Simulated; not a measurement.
A small benchmark: dipole moment

10 molecules with halogens; the dipole moment in D, computed less measured. Shapes, held fixed at every level: PBE0-D4/def2-TZVP. No vibrational averaging. Dipoles are compared by magnitude; molecules under 1 D, whose direction can flip, are left out. Programs: an electronic-structure code. Measured values: NIST CCCBDB.

Levels: A = PBE-D4/def2-TZVPP; B = r2SCAN-D4/def2-TZVPP; C = B3LYP-D4/def2-TZVPP; D = wB97M-V/def2-TZVPP.

```tsv
molecule	measured	A	B	C	D
CuF (fluorocopper)	5.77	-1.19	-0.87	-0.67	-0.38
NOF (nitrosyl fluoride)	1.81	-0.55	-0.48	-0.42	-0.36
AsF3 (arsenic trifluoride)	2.59	-0.32	-0.28	-0.06	-0.06
CH3Br (bromomethane)	1.81	+0.02	+0.14	+0.08	+0.08
CHF3 (trifluoromethane)	1.65	-0.22	-0.15	-0.08	-0.09
SiH2Cl2 (SMILES Cl[SiH2]Cl)	1.13	-0.09	-0.02	+0.01	0.00
C2H3F3 (1,1,1-trifluoroethane)	2.32	-0.18	-0.09	-0.03	-0.04
C2H4Cl2 (1,1-dichloroethane)	2.06	-0.10	+0.03	-0.04	-0.04
C2H5F (SMILES CCF)	1.96	-0.21	-0.13	-0.09	-0.09
C4H9Cl (2-chloro-2-methylpropane)	2.13	-0.04	+0.10	+0.03	+0.03
```

Question: Which level does best on this set, which worst, and which err to one side?

Answer: 
```
               level                    kind  mean error  mean absolute error  worst case
   PBE-D4/def2-TZVPP                     GGA      -0.288                0.292         CuF
r2SCAN-D4/def2-TZVPP                meta-GGA      -0.175                0.229         CuF
 B3LYP-D4/def2-TZVPP           global hybrid      -0.127                0.151         CuF
  wB97M-V/def2-TZVPP  range-separated hybrid      -0.095                0.117         CuF
```

On this set wB97M-V/def2-TZVPP has the smallest mean absolute error and PBE-D4/def2-TZVPP the largest. PBE-D4/def2-TZVPP is too low in 9 of 10; r2SCAN-D4/def2-TZVPP is too low in 7 of 10; B3LYP-D4/def2-TZVPP is too low in 7 of 10; wB97M-V/def2-TZVPP is too low in 7 of 10. All levels miss CuF on one side, which points to its shape or to the tabulated value. All levels miss NOF on one side, which points to its shape or to the tabulated value. The tabulated value of NOF is in doubt (older tables, estimates, or at odds with other calculations) and kept here. Over the 9 molecules whose values aren't doubted the mean absolute errors are A 0.263; B 0.201; C 0.121; D 0.090. The smallest two are near a tie. Relativity is left out for As, Br, Cu. The set is small.

Wall times with 2 to 14 atoms in the input: PBE-D4/def2-TZVPP single point (10 runs), 0.45 to 2.9 s each; B3LYP-D4/def2-TZVPP single point (10 runs), 0.65 to 5.5 s each; r2SCAN-D4/def2-TZVPP single point (10 runs), 0.85 to 6 s each; wB97M-V/def2-TZVPP single point (10 runs), 2 to 13 s each; PBE0-D4/def2-TZVP vibrational analysis (10 runs), 5.5 s to 2.4 min each. They ran on 2 to 4 threads of various AMD EPYC, Arm Neoverse and Intel Xeon processors (where recorded). Launch command of the longest: `dft run in.yaml --threads 4 --pin off --events-out ev --progress --plain --max-ram 10444MiB`. The times give a sense of scale, and aren't a controlled comparison. Some hosts were shared, and the program was a development build.
